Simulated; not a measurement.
Input

```yaml
crystal:
  lattice:
    - [2.7826048673, 0.0, 0.0]
    - [-1.3913024337, 2.4098065038, 0.0]
    - [0.0, 0.0, 5.1004888305]
  atoms:
    - { symbol: Nb, position: [0.3333333333, 0.6666666667, 0.25] }
    - { symbol: Nb, position: [0.6666666667, 0.3333333333, 0.75] }
hamiltonian:
  xc: r2scan
  pseudopotentials:
    kind: paw
    paw:
      Nb: "pseudopotentials/Nb.paw"
basis:
  ecutwfc: 500
  fft_grid_basis: typed
kpoints:
  mp_grid: { grid: [14, 14, 7], shift: [0, 0, 0] }
magnetization:
  spin_polarized: false
scf:
  occupations: { method: fermi_dirac, width: 0.1 }
  lower_state_search: "off"
output:
  stress: true
```

Terminal output

```
Engine: dft, x86_64-unknown-linux-gnu
Pseudopotentials: kind: paw
Pseudopotential: Nb, paw, valence charge 13, recommended cutoff 500 eV (meta_gga) 
Functional definition: r2SCAN
  parameter k0 = 0.174
  parameter k1 = 0.065
  parameter a1 = 4.9479
  exchange = r2scan_x(k0 = k0, k1 = k1, a1 = a1)
  correlation = r2scan_c
Crystal: 2 atoms, lattice volume = 34.202 Å³
Basis set: ecut = 500 eV, 871 PW (Γ), exchange–correlation on 96×96×160 points (64 copies of the dense FFT grid, shifted against one another)
Bands: 17, of which v1, the nominal top of the filled ones, is band 13 counted from 1 (12 counted from 0)
Symmetry: 24 space group operations
Space group: P63/mmc (ITA 194), of the structure as read, at distance tolerance 3.2e-5 Å
k-points: 96 of 1372
Non-local potential: Nb, projectors of the file, l = 0: 3, l = 1: 2, l = 2: 2, l = 3: 1
PAW form: soft (Blöchl's): semilocal exchange-correlation on the pseudo side does not see the compensation charge
PAW frozen core: Nb, regenerated for the run's functional (the file was generated under x = pbe(κ = 0.804, μ = 0.2195149727645171), c = pbe(β = 0.06672455060314922))
PAW one-centre angular grid: Nb, 590 points (default); XC on 160 Gauss nodes
Initial density: superposition of atomic densities (neutral atoms: chi_scale 0, normalization atom), corrected by the library's trained network
Initial wavefunctions: pseudopotential atomic-orbital guess
Functional: x = r2scan, c = r2scan; τ floored in thin density (d = 2e-4 eV/Å³)
SCF iter   1: F=-9126.542878 eV  HF=-9126.539584 eV  |F-HF|=3.29e-3  |Δ(HF+E_count)|=         —  Δρ=9.12e-3  dr2=1.39e-2  dr2_τ=2.68e-2  ethr=1.77e-3  ⟨swp⟩=5.0  Hψ=8193  notcnv=0
SCF iter   2: F=-9126.545451 eV  HF=-9126.545927 eV  |F-HF|=4.77e-4  |Δ(HF+E_count)|=   6.34e-3  Δρ=5.19e-3  dr2=4.14e-3  dr2_τ=3.15e-4  ethr=5.36e-5  ⟨swp⟩=2.2  Hψ=3775  notcnv=0
SCF iter   3: F=-9126.546193 eV  HF=-9126.546190 eV  |F-HF|=3.66e-6  |Δ(HF+E_count)|=   2.62e-4  Δρ=4.23e-4  dr2=5.86e-5  dr2_τ=3.31e-6  ethr=1.59e-5  ⟨swp⟩=3.0  Hψ=3338  notcnv=0
SCF iter   4: F=-9126.546202 eV  HF=-9126.546202 eV  |F-HF|=1.13e-7  |Δ(HF+E_count)|=   1.26e-5  Δρ=1.09e-4  dr2=1.84e-6  dr2_τ=4.77e-7  ethr=2.26e-7  ⟨swp⟩=2.3  Hψ=2963  notcnv=0
SCF iter   5: F=-9126.546202 eV  HF=-9126.546202 eV  |F-HF|=3.74e-8  |Δ(HF+E_count)|=   3.23e-7  Δρ=2.24e-5  dr2=1.24e-7  dr2_τ=2.61e-8  ethr=7.08e-9  ⟨swp⟩=3.0  Hψ=3121  notcnv=0
SCF iter   6: F=-9126.546202 eV  HF=-9126.546202 eV  |F-HF|=2.51e-9  |Δ(HF+E_count)|=   1.98e-9  Δρ=6.85e-6  dr2=9.66e-9  dr2_τ=1.31e-9  ethr=3.85e-10  ⟨swp⟩=4.0  Hψ=5297  notcnv=0
SCF 1 converged in 6 iterations: F = -9126.546202 eV  dr2 = 9.66e-9
SCF converged after 6 iterations
Free energy (F): -9126.546202 eV
Harris-Foulkes:  -9126.546202 eV  (|F-HF|=2.51e-9)
Internal energy: -9126.467709 eV  (E = F + TS)
E sigma→0 (E₀):  -9126.506955 eV
Entropy (-TS):   -0.078494 eV (-39.247 meV/atom)
Fermi energy:    19.263545 eV
--- Per-component energies (eV) ---
  E_band       = -126.746499
  E_kinetic    = 794.740272
  E_local      = -1334.846342  (includes V_loc(G=0)·N_el)
  E_nonlocal   = 240.330377
  E_hartree    = 418.543346
  E_xc         = -341.265005
  E_vxc        = -476.529723  (∫ρ·V_xc dr)
  E_paw        = -6181.199998  (= ΣΔE_a)
  E_vpaw       = -217.604143  (= ΣTr[D̂ρ^β])
  E_aug_tail   = 0.000008  (compensation charges beyond the density's cutoff)
  E_vtau       = 30.075432  (kinetic-family band-sum trace: ∫τ·v_τ [+ j·A + Jᵃ·Aᵃ] dr)
  E_ewald      = -2722.385506
  E_core_change = -0.384861  (= ΣΔE_core)
  E_smearing   = -0.078494  (= −TS)
  E_closure    = 0.000000  (closes the sum)
  Σ components = -9126.546202   (vs F -9126.546202, Δ=0.00e0)
--- Stress (GPa, compression-positive) ---
       16.078543      -0.000000       0.000000
       -0.000000      16.078543       0.000000
        0.000000       0.000000      15.455371
  P = ⅓ Tr σ = 15.8708 GPa (158.708 kbar)
```

Command:

```sh
dft run input.yaml --threads 1 --pin off --max-ram 3584MiB --backend cpu --events-out ev --progress --plain --runs-dir out
```

On 1 thread of Intel(R) Xeon(R) Platinum 8259CL CPU @ 2.50GHz (Skylake/Cascade Lake) (shared host) this took about 13 s of wall time and 11 s of CPU time.
